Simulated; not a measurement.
# Guessed and relaxed cells of Cd₂Se₃

This trial cell of Cd₂Se₃ was written down by chemical analogy (P3m1, No. 156). Its size is a guess.

start.cif

```cif
data_structure
_symmetry_space_group_name_H-M 'P3m1'
_symmetry_Int_Tables_number 156
_cell_length_a 4.3000
_cell_length_b 4.3000
_cell_length_c 9.4000
_cell_angle_alpha 90.000
_cell_angle_beta 90.000
_cell_angle_gamma 120.000
_cell_volume 150.52
loop_
_atom_site_label
_atom_site_type_symbol
_atom_site_symmetry_multiplicity
_atom_site_Wyckoff_symbol
_atom_site_fract_x
_atom_site_fract_y
_atom_site_fract_z
_atom_site_occupancy
Cd1 Cd 1 b 0.33333 0.66667 0.09400 1
Cd2 Cd 1 a 0.00000 0.00000 0.46700 1
Se1 Se 1 b 0.33333 0.66667 0.37300 1
Se2 Se 1 a 0.00000 0.00000 0.00000 1
Se3 Se 1 a 0.00000 0.00000 0.74700 1
```

Level of theory: DFT PBE, scalar-relativistic, plane waves, PAW. Cutoff 420 eV, Gaussian smearing, Γ-centred meshes. Cell and atoms relax first on a coarse mesh, the cell is then made exact in the group found at 0.06 to 0.08 Å, and last on a converged mesh; the steps can't lower the symmetry of their start. No spin polarisation.

end.cif

```cif
data_structure
_symmetry_space_group_name_H-M 'P3m1'
_symmetry_Int_Tables_number 156
_cell_length_a 4.4593
_cell_length_b 4.4593
_cell_length_c 9.4369
_cell_angle_alpha 90.000
_cell_angle_beta 90.000
_cell_angle_gamma 120.000
_cell_volume 162.51
loop_
_atom_site_label
_atom_site_type_symbol
_atom_site_symmetry_multiplicity
_atom_site_Wyckoff_symbol
_atom_site_fract_x
_atom_site_fract_y
_atom_site_fract_z
_atom_site_occupancy
Cd1 Cd 1 b 0.33333 0.66667 0.09174 1
Cd2 Cd 1 a 0.00000 0.00000 0.46054 1
Se1 Se 1 b 0.33333 0.66667 0.37990 1
Se2 Se 1 a 0.00000 0.00000 0.99907 1
Se3 Se 1 a 0.00000 0.00000 0.74974 1
```

The symmetry stays P3m1 (No. 156). The volume per atom grows by 8.0 %, from 30.1 to 32.5 Å³. The shortest distance goes from 2.38 Å (Se–Se) to 2.35 Å (Se–Se).

For Cd₂Se₃, the volume per atom is 32.50 Å³ and the density is 4.72 g/cm³. The energy over the elements is −0.15 eV/atom and the gap on the 12×12×4 mesh of the 5-atom cell is 0 eV (a metal).

The zero of energy is the elements' standard structures at the same level; no fitted shifts are applied.

The last run used Gaussian smearing of 0.10 eV. The reference form of Se is held partly by dispersion forces, which this level lacks. Symmetry constrained the relaxation, so the result can be a saddle point. Another cell of the same search, in R-3m, lies 202 meV/atom lower, so this cell isn't the stable form at this level.

Run times: 3 of the runs behind this (PBE cell relaxation; inputs of 5 atoms) took 33 s to 7.5 min of wall time each, on one thread of Arm Neoverse V2. Launch command: `dft run input.yaml --threads 1 --pin off --max-ram 2560MiB --backend cpu --events-out ev --progress --plain --runs-dir out`. The hosts were shared, and the program was a development build.
